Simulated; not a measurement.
# AgF: how the settings move a single-point run

How sensitive is a single-point run of AgF to its settings? A reference run comes first, then six runs with altered input.

Program: an electronic-structure code. Level of theory: reference: DFT, PBE, plane waves, PAW. These are calculated values, not measurements.

2 further runs of the same task are left out: 2 that didn't finish.

**1. Starting point**

It takes space group Fm-3m (No. 225, cubic). The conventional cell has a = 4.920 Å, b = 4.920 Å, c = 4.920 Å, α = 90.00°, β = 90.00°, γ = 90.00°. Around Ag (site symmetry m-3m) lie 6 F at 2.46 Å. F (site symmetry m-3m) is surrounded by 6 Ag at 2.46 Å.

Coordinates:

```
Ag F
1.0
     0.00000    2.45989    2.45989
     2.45989    0.00000    2.45989
     2.45989    2.45989    0.00000
Ag F
1 1
Direct
  0.00000 0.00000 0.00000
  0.50000 0.50000 0.50000
```

**2. Reference**

File input.yaml:

```yaml
crystal:
  lattice:
    - [0.0, 2.4598884539, 2.4598884539]
    - [2.4598884539, 0.0, 2.4598884539]
    - [2.4598884539, 2.4598884539, 0.0]
  atoms:
    - { symbol: Ag, position: [0.0, 0.0, 0.0] }
    - { symbol: F, position: [0.5, 0.5, 0.5] }
kpoints:
  mp_grid: { grid: [6, 6, 6] }
hamiltonian:
  xc: pbe
scf:
  occupations: { method: fermi_dirac, width: 0.02 }
  n_extra_bands: 4
output:
  forces: true
  stress: true
  eigenvalues: true
```

Launch:

```console
dft run input.yaml --threads 4 --pin off --max-ram 3686MiB --backend cpu --events-out ev --progress --plain --runs-dir out
```

Output, shortened:

```text
Warning: RAYON_NUM_THREADS=4 ignored (pool sized by the plan → 4); use --threads N
scf.n_extra_bands = 4 over 13 filled bands (N_el = 26.0): the run solves 17 bands
[...]
Pseudopotentials: kind: paw
Pseudopotential: Ag, paw, valence charge 19, recommended cutoff 420 eV (normal), Ag.paw
Pseudopotential: F, paw, valence charge 7, recommended cutoff 420 eV (normal), F.paw
Functional definition: PBE
[...]
Crystal: 2 atoms, lattice volume = 29.770 Å³
Basis set: ecut = 420 eV, 561 PW (Γ), exchange–correlation on 48×48×48 points (8 copies of the dense FFT grid, shifted against one another)
Bands: 17, of which v1, the nominal top of the filled ones, is band 13 counted from 1 (12 counted from 0)
Symmetry: 48 space group operations
Space group: Fm-3m (ITA 225), of the structure as read, at distance tolerance 3.1e-5 Å
k-points: 16 of 216
[...]
SCF iter   1: F=—  HF=-8397.980645 eV  |F-HF|=—  |Δ(HF+E_count)|=         —  Δρ=2.99e-3  dr2=2.57e-3  ethr=1.77e-3  ⟨swp⟩=4.9  Hψ=1217  notcnv=0
[...]
SCF iter   6: F=-8397.980993 eV  HF=-8397.980993 eV  |F-HF|=7.98e-9  |Δ(HF+E_count)|=   1.48e-7  Δρ=4.95e-6  dr2=4.93e-9  ethr=3.09e-10  ⟨swp⟩=2.2  Hψ=944  notcnv=0
[...]
SCF converged after 6 iterations
Free energy (F): -8397.980993 eV
[...]
E sigma→0 (E₀):  -8397.980581 eV
Entropy (-TS):   -0.000823 eV (-0.412 meV/atom)
Fermi energy:    9.363655 eV
[...]
--- Forces (eV/Å), atoms counted from 1 ---
  atom   1  Ag    -0.00000000     0.00000000     0.00000000
  atom   2  F      0.00000000     0.00000000     0.00000000
[...]
--- Stress (GPa, compression-positive) ---
        4.327813      -0.000000      -0.000000
       -0.000000       4.327813       0.000000
       -0.000000       0.000000       4.327813
  P = ⅓ Tr σ = 4.3278 GPa (43.278 kbar)
--- Band table (eV; the first three rows and the last of 16) ---
  k-point 0: bands = ["-79.7448", "-43.2879", "-43.2879", "-43.2879", "-12.9460", "5.9516", "5.9516", "5.9516", "7.4081", "7.4081", "7.4081", "7.7760", "7.7760", "8.7974", "24.5868", "27.4486", "27.4486"]
[...]
```

Wall time 0.3 s (4 threads of Arm Neoverse V1, shared host); peak memory 0.28 GiB.

**3. Variant: ecutwfc 900**

input.yaml, as its differences from that of step 2:

```diff
@@ -19 +19,3 @@
   eigenvalues: true
+basis:
+  ecutwfc: 900
```

Launch:

```console
dft run input.yaml --threads 4 --pin off --max-ram 3686MiB --backend cpu --events-out ev --progress --plain --runs-dir out
```

Output, shortened:

```text
Warning: RAYON_NUM_THREADS=4 ignored (pool sized by the plan → 4); use --threads N
scf.n_extra_bands = 4 over 13 filled bands (N_el = 26.0): the run solves 17 bands
[...]
[... 4 set-up lines as earlier in the session ...]
[...]
Crystal: 2 atoms, lattice volume = 29.770 Å³
Basis set: ecut = 900 eV, 1837 PW (Γ), exchange–correlation on 72×72×72 points (8 copies of the dense FFT grid, shifted against one another)
Bands: 17, of which v1, the nominal top of the filled ones, is band 13 counted from 1 (12 counted from 0)
[... 2 set-up lines as earlier in the session ...]
k-points: 16 of 216
[...]
SCF iter   1: F=—  HF=-8397.990602 eV  |F-HF|=—  |Δ(HF+E_count)|=         —  Δρ=3.34e-3  dr2=2.81e-3  ethr=1.77e-3  ⟨swp⟩=5.1  Hψ=1238  notcnv=0
[...]
SCF iter   6: F=-8397.990828 eV  HF=-8397.990828 eV  |F-HF|=1.74e-8  |Δ(HF+E_count)|=   7.79e-8  Δρ=6.37e-6  dr2=4.15e-9  ethr=2.55e-10  ⟨swp⟩=2.2  Hψ=951  notcnv=0
[...]
SCF converged after 6 iterations
Free energy (F): -8397.990828 eV
[...]
E sigma→0 (E₀):  -8397.990416 eV
Entropy (-TS):   -0.000823 eV (-0.412 meV/atom)
Fermi energy:    9.362722 eV
[...]
--- Forces (eV/Å), atoms counted from 1 ---
  atom   1  Ag    -0.00000000     0.00000000     0.00000000
  atom   2  F      0.00000000    -0.00000000     0.00000000
[...]
--- Stress (GPa, compression-positive) ---
        4.321365       0.000000       0.000000
       -0.000000       4.321365       0.000000
        0.000000      -0.000000       4.321365
  P = ⅓ Tr σ = 4.3214 GPa (43.214 kbar)
--- Band table (eV; the first three rows and the last of 16) ---
  k-point 0: bands = ["-79.7500", "-43.2911", "-43.2911", "-43.2911", "-12.9447", "5.9512", "5.9512", "5.9512", "7.4070", "7.4070", "7.4070", "7.7747", "7.7747", "8.7972", "24.5848", "27.4470", "27.4470"]
[...]
```

It took 0.51 s on 4 threads of Arm Neoverse V1, shared host; peak memory 0.34 GiB.

Changing the cutoff moves the energy by -4.9 meV/atom. More plane waves (900 against 420 eV) lower the energy, so the reference carries about that much basis error.

**4. Changing settings: occupations.method methfessel_paxton, occupations.width 0.5**

input.yaml, as its differences from that of step 2:

```diff
@@ -13,3 +13,3 @@
 scf:
-  occupations: { method: fermi_dirac, width: 0.02 }
+  occupations: { method: methfessel_paxton, width: 0.5 }
   n_extra_bands: 4
```

Launch:

```console
dft run input.yaml --threads 4 --pin off --max-ram 3686MiB --backend cpu --events-out ev --progress --plain --runs-dir out
```

Output, shortened:

```text
Warning: RAYON_NUM_THREADS=4 ignored (pool sized by the plan → 4); use --threads N
scf.n_extra_bands = 4 over 13 filled bands (N_el = 26.0): the run solves 17 bands
[...]
[... 4 set-up lines as earlier in the session ...]
[...]
Crystal: 2 atoms, lattice volume = 29.770 Å³
Basis set: ecut = 420 eV, 561 PW (Γ), exchange–correlation on 48×48×48 points (8 copies of the dense FFT grid, shifted against one another)
Bands: 17, of which v1, the nominal top of the filled ones, is band 13 counted from 1 (12 counted from 0)
[... 2 set-up lines as earlier in the session ...]
k-points: 16 of 216
[...]
SCF converged after 5 iterations
Stability not checked: this state was not tested for a lower state beside it, because cold or Methfessel-Paxton smearing, or corrected tetrahedra, fill the levels in a way that the test cannot read (fill_not_monotonic; see scf.lower_state_search)
Free energy (F): -8397.964147 eV
[...]
E sigma→0 (E₀):  -8397.973389 eV
Entropy (-TS):   0.036969 eV (18.484 meV/atom)
Fermi energy:    9.495119 eV
[...]
--- Forces (eV/Å), atoms counted from 1 ---
  atom   1  Ag    -0.00000000    -0.00000000     0.00000000
  atom   2  F      0.00000000     0.00000000     0.00000000
[...]
--- Stress (GPa, compression-positive) ---
        4.141330      -0.000000       0.000000
        0.000000       4.141330       0.000000
        0.000000       0.000000       4.141330
  P = ⅓ Tr σ = 4.1413 GPa (41.413 kbar)
--- Band table (eV; the first three rows and the last of 16) ---
  k-point 0: bands = ["-79.7414", "-43.2845", "-43.2845", "-43.2845", "-12.9598", "5.9383", "5.9383", "5.9383", "7.4112", "7.4112", "7.4112", "7.7788", "7.7788", "8.7964", "24.5862", "27.4484", "27.4484"]
[...]
```

It took 0.29 s on 4 threads of Arm Neoverse V1, shared host; peak memory 0.28 GiB.

Changing the smearing moves the energy by +3.6 meV/atom (σ→0 values). Cost: 5 SCF cycles against 6.

**5. A run with other settings**

input.yaml, as its differences from that of step 2:

```diff
@@ -13,3 +13,3 @@
 scf:
-  occupations: { method: fermi_dirac, width: 0.02 }
+  occupations: { method: fixed }
   n_extra_bands: 4
```

Launch:

```console
dft run input.yaml --threads 4 --pin off --max-ram 3686MiB --backend cpu --events-out ev --progress --plain --runs-dir out
```

Output, shortened:

```text
Warning: RAYON_NUM_THREADS=4 ignored (pool sized by the plan → 4); use --threads N
scf.n_extra_bands = 4 over 13 filled bands (N_el = 26.0): the run solves 17 bands
[...]
[... 4 set-up lines as earlier in the session ...]
[...]
Crystal: 2 atoms, lattice volume = 29.770 Å³
Basis set: ecut = 420 eV, 561 PW (Γ), exchange–correlation on 48×48×48 points (8 copies of the dense FFT grid, shifted against one another)
Bands: 17, of which v1, the nominal top of the filled ones, is band 13 counted from 1 (12 counted from 0)
[... 2 set-up lines as earlier in the session ...]
k-points: 16 of 216
[...]
SCF iter   1: F=—  HF=-8397.975187 eV  |F-HF|=—  |Δ(HF+E_count)|=         —  Δρ=3.18e-3  dr2=2.93e-3  ethr=1.77e-3  ⟨swp⟩=4.1  Hψ=1052  notcnv=0  defer=27
[...]
SCF iter   6: F=-8397.975516 eV  HF=-8397.975516 eV  |F-HF|=3.37e-9  |Δ(HF+E_count)|=   2.16e-7  Δρ=5.37e-6  dr2=6.71e-9  ethr=3.85e-10  ⟨swp⟩=6.4  Hψ=1176  notcnv=0
[...]
SCF converged after 6 iterations
Free energy (F): -8397.975516 eV
[...]
E sigma→0 (E₀):  -8397.975516 eV
Fermi energy:    9.313217 eV
[...]
--- Forces (eV/Å), atoms counted from 1 ---
  atom   1  Ag    -0.00000000    -0.00000000    -0.00000000
  atom   2  F      0.00000000    -0.00000000     0.00000000
[...]
--- Stress (GPa, compression-positive) ---
        4.458221       0.000000       0.000000
       -0.000000       4.458221       0.000000
       -0.000000       0.000000       4.458221
  P = ⅓ Tr σ = 4.4582 GPa (44.582 kbar)
--- Band table (eV; the first three rows and the last of 16) ---
  k-point 0: bands = ["-79.7227", "-43.2671", "-43.2671", "-43.2671", "-12.9378", "5.9594", "5.9594", "5.9594", "7.4225", "7.4225", "7.4225", "7.7923", "7.7923", "8.8028", "24.5929", "27.4547", "27.4547"]
[...]
```

It took 0.33 s on 4 threads of Arm Neoverse V1, shared host; peak memory 0.27 GiB.

**6. Checking the result**

This run ends as converged, with warnings (band overlap at count, metallic iterate). That alone doesn't make the input a sound one.

Look at the input: scf.occupations.method is fixed; scf.occupations.width is missing. The risk: fixed occupations where they can't hold. The run converged, but that does not make its result sound.

The way back: set scf.occupations.method to fermi_dirac and scf.occupations.width to 0.02.

Changing the smearing moves the energy by +2.5 meV/atom (σ→0 values).

**7. Variant: ecutwfc 350**

input.yaml, as its differences from that of step 2:

```diff
@@ -19 +19,3 @@
   eigenvalues: true
+basis:
+  ecutwfc: 350
```

Launch:

```console
dft run input.yaml --threads 4 --pin off --max-ram 3686MiB --backend cpu --events-out ev --progress --plain --runs-dir out
```

Output, shortened:

```text
Warning: basis.ecutwfc = 350 eV is below the records' recommended 420 eV, and the density's cutoff is lower with it unless basis.ecutrho_ratio is high enough to keep the records' density cutoff: compare with a run at a higher cutoff
Warning: RAYON_NUM_THREADS=4 ignored (pool sized by the plan → 4); use --threads N
scf.n_extra_bands = 4 over 13 filled bands (N_el = 26.0): the run solves 17 bands
[...]
[... 4 set-up lines as earlier in the session ...]
[...]
Crystal: 2 atoms, lattice volume = 29.770 Å³
Basis set: ecut = 350 eV, 459 PW (Γ), exchange–correlation on 48×48×48 points (8 copies of the dense FFT grid, shifted against one another)
Bands: 17, of which v1, the nominal top of the filled ones, is band 13 counted from 1 (12 counted from 0)
[... 2 set-up lines as earlier in the session ...]
k-points: 16 of 216
[...]
SCF iter   1: F=—  HF=-8397.866348 eV  |F-HF|=—  |Δ(HF+E_count)|=         —  Δρ=5.66e-3  dr2=2.16e-3  ethr=1.77e-3  ⟨swp⟩=4.9  Hψ=1196  notcnv=0
[...]
SCF iter   6: F=-8397.867847 eV  HF=-8397.867847 eV  |F-HF|=6.00e-8  |Δ(HF+E_count)|=   1.54e-6  Δρ=1.40e-5  dr2=2.14e-8  ethr=3.85e-10  ⟨swp⟩=2.3  Hψ=940  notcnv=0
[...]
SCF converged after 6 iterations
Free energy (F): -8397.867847 eV
[...]
E sigma→0 (E₀):  -8397.867436 eV
Entropy (-TS):   -0.000822 eV (-0.411 meV/atom)
Fermi energy:    9.358718 eV
[...]
--- Forces (eV/Å), atoms counted from 1 ---
  atom   1  Ag    -0.00000000     0.00000000     0.00000000
  atom   2  F      0.00000000     0.00000000    -0.00000000
[...]
--- Stress (GPa, compression-positive) ---
        4.376775       0.000000      -0.000000
        0.000000       4.376775       0.000000
        0.000000       0.000000       4.376775
  P = ⅓ Tr σ = 4.3768 GPa (43.768 kbar)
--- Band table (eV; the first three rows and the last of 16) ---
  k-point 0: bands = ["-79.7486", "-43.2920", "-43.2920", "-43.2920", "-12.9736", "5.9399", "5.9399", "5.9399", "7.4053", "7.4053", "7.4053", "7.7729", "7.7729", "8.7919", "24.5929", "27.4509", "27.4509"]
[...]
```

It took 0.28 s on 4 threads of Arm Neoverse V1, shared host; peak memory 0.27 GiB.

Changing the cutoff moves the energy by +56.6 meV/atom. The lower cutoff gives the higher energy: the smaller basis describes the state less well. The log warns that the cutoff is under what these potentials recommend, so the shift is basis error.

**8. Changed: occupations.method cold, occupations.width 0.05**

input.yaml, as its differences from that of step 2:

```diff
@@ -13,3 +13,3 @@
 scf:
-  occupations: { method: fermi_dirac, width: 0.02 }
+  occupations: { method: cold, width: 0.05 }
   n_extra_bands: 4
```

Launch:

```console
dft run input.yaml --threads 4 --pin off --max-ram 3686MiB --backend cpu --events-out ev --progress --plain --runs-dir out
```

Output, shortened:

```text
Warning: RAYON_NUM_THREADS=4 ignored (pool sized by the plan → 4); use --threads N
scf.n_extra_bands = 4 over 13 filled bands (N_el = 26.0): the run solves 17 bands
[...]
[... 4 set-up lines as earlier in the session ...]
[...]
Crystal: 2 atoms, lattice volume = 29.770 Å³
Basis set: ecut = 420 eV, 561 PW (Γ), exchange–correlation on 48×48×48 points (8 copies of the dense FFT grid, shifted against one another)
Bands: 17, of which v1, the nominal top of the filled ones, is band 13 counted from 1 (12 counted from 0)
[... 2 set-up lines as earlier in the session ...]
k-points: 16 of 216
[...]
SCF converged after 7 iterations
Stability not checked: this state was not tested for a lower state beside it, because cold or Methfessel-Paxton smearing, or corrected tetrahedra, fill the levels in a way that the test cannot read (fill_not_monotonic; see scf.lower_state_search)
Free energy (F): -8397.979372 eV
[...]
E sigma→0 (E₀):  -8397.979640 eV
Entropy (-TS):   0.000804 eV (0.402 meV/atom)
Fermi energy:    9.337235 eV
[...]
--- Forces (eV/Å), atoms counted from 1 ---
  atom   1  Ag    -0.00000000    -0.00000000    -0.00000000
  atom   2  F      0.00000000    -0.00000000     0.00000000
[...]
--- Stress (GPa, compression-positive) ---
        4.327784      -0.000000       0.000000
       -0.000000       4.327784       0.000000
       -0.000000      -0.000000       4.327784
  P = ⅓ Tr σ = 4.3278 GPa (43.278 kbar)
--- Band table (eV; the first three rows and the last of 16) ---
  k-point 0: bands = ["-79.7447", "-43.2879", "-43.2879", "-43.2879", "-12.9461", "5.9515", "5.9515", "5.9515", "7.4081", "7.4081", "7.4081", "7.7761", "7.7761", "8.7975", "24.5871", "27.4487", "27.4487"]
[...]
```

Run time: 0.33 s. Hardware: 4 threads of Arm Neoverse V1, shared host; peak memory 0.28 GiB.

Changing the smearing leaves the energy as it was (+0.5 meV/atom). Cost: 7 SCF cycles against 6.

**9. Changing settings: mp_grid.shift [0, 0, 0.5]**

input.yaml, as its differences from that of step 2:

```diff
@@ -9,3 +9,3 @@
 kpoints:
-  mp_grid: { grid: [6, 6, 6] }
+  mp_grid: { grid: [6, 6, 6], shift: [0, 0, 0.5] }
 hamiltonian:
```

Launch:

```console
dft run input.yaml --threads 4 --pin off --max-ram 3686MiB --backend cpu --events-out ev --progress --plain --runs-dir out
```

Output, shortened:

```text
Warning: crystal.symmetry: narrowed to the stabiliser of the k-point mesh — unitary ops 48 → 12; excluded 36 operations that carry a point of the 6×6×6 mesh (shift [0, 0, 0.5]) off the mesh (the run samples exactly the mesh kpoints.mp_grid names, as under crystal.symmetry.detect: false, [...]
Warning: RAYON_NUM_THREADS=4 ignored (pool sized by the plan → 4); use --threads N
scf.n_extra_bands = 4 over 13 filled bands (N_el = 26.0): the run solves 17 bands
[...]
[... 4 set-up lines as earlier in the session ...]
[...]
Crystal: 2 atoms, lattice volume = 29.770 Å³
Basis set: ecut = 420 eV, 561 PW (Γ), exchange–correlation on 48×48×48 points (8 copies of the dense FFT grid, shifted against one another)
Bands: 17, of which v1, the nominal top of the filled ones, is band 13 counted from 1 (12 counted from 0)
Symmetry: 12 space group operations
k-points: 28 of 216
[...]
SCF iter   1: F=—  HF=-8397.979823 eV  |F-HF|=—  |Δ(HF+E_count)|=         —  Δρ=3.20e-3  dr2=2.90e-3  ethr=1.77e-3  ⟨swp⟩=5.0  Hψ=2154  notcnv=0
[...]
SCF iter   6: F=-8397.979999 eV  HF=-8397.979999 eV  |F-HF|=2.44e-9  |Δ(HF+E_count)|=   8.18e-7  Δρ=3.12e-6  dr2=2.26e-9  ethr=3.85e-10  ⟨swp⟩=5.0  Hψ=1993  notcnv=0
[...]
SCF converged after 6 iterations
Free energy (F): -8397.979999 eV
[...]
E sigma→0 (E₀):  -8397.979256 eV
Entropy (-TS):   -0.001486 eV (-0.743 meV/atom)
Fermi energy:    9.267385 eV
[...]
--- Forces (eV/Å), atoms counted from 1 ---
  atom   1  Ag    -0.00000000     0.00000000    -0.00000000
  atom   2  F      0.00000000    -0.00000000     0.00000000
[...]
--- Stress (GPa, compression-positive) ---
        4.217011      -0.003965       0.003965
       -0.003965       4.217011       0.003965
        0.003965       0.003965       4.217011
  P = ⅓ Tr σ = 4.2170 GPa (42.170 kbar)
--- Band table (eV; the first three rows and the last of 28) ---
  k-point 0: bands = ["-79.7703", "-43.3132", "-43.3122", "-43.3122", "-12.9396", "5.6989", "5.8124", "5.8124", "7.4337", "7.4337", "7.4447", "7.9039", "7.9039", "9.1102", "24.0157", "26.1033", "26.4796"]
[...]
```

It took 0.36 s on 4 threads of Arm Neoverse V1, shared host; peak memory 0.28 GiB.

Changing the k-point mesh hardly moves the energy: +0.5 meV/atom.

**10. Comparison**

```
                                                           run     ending        energy change  pressure (GPa)  gap (eV)  force (eV/Å)  cycles    time
                                                     reference  converged                    0             4.3      0.00          0.00       6   0.3 s
                                                1: ecutwfc 900  converged        -4.9 meV/atom             4.3      0.00          0.00       6  0.51 s
2: occupations.method methfessel_paxton, occupations.width 0.5  converged  +3.6 meV/atom (σ→0)             4.1      0.00          0.00       5  0.29 s
                   3: occupations.method fixed, width left out  converged  +2.5 meV/atom (σ→0)             4.5      0.00          0.00       6  0.33 s
                                                4: ecutwfc 350  converged       +56.6 meV/atom             4.4      0.00          0.00       6  0.28 s
            5: occupations.method cold, occupations.width 0.05  converged  +0.5 meV/atom (σ→0)             4.3      0.00          0.00       7  0.33 s
                                  6: mp_grid.shift [0, 0, 0.5]  converged        +0.5 meV/atom             4.2      0.00          0.00       6  0.36 s
```

Residual by cycle in the longest SCF loop of each run; runs are numbered as in the table. The quantity is the density residual dr2, in eV.

```
cycle  reference    run 1    run 2    run 3    run 4    run 5   run 6
    1    0.00257  0.00281  0.00163  0.00293  0.00216  0.00257  0.0029
    2    0.00191  0.00225   0.0012  0.00192   4.8e-4  0.00131  3.4e-4
    3     4.0e-5   4.2e-5   3.4e-5   5.6e-5   7.8e-4   9.9e-4  3.6e-4
    4     2.9e-6   1.5e-6   2.0e-6   1.1e-5   4.8e-6   2.7e-4  2.6e-5
    5     8.0e-8   6.6e-8   6.8e-8   1.1e-7   7.7e-7   7.7e-7  2.7e-7
    6     4.9e-9   4.1e-9        -   6.7e-9   2.1e-8   1.6e-8  2.3e-9
    7          -        -        -        -        -  3.7e-10       -
```

**Reading.** Run 3 forced a fixed filling on bands that overlap, as the log warns, so it is not on the ground state. Run 4 ran under the cutoff that the potentials recommend, as the log warns, so basis error is mixed into its values.
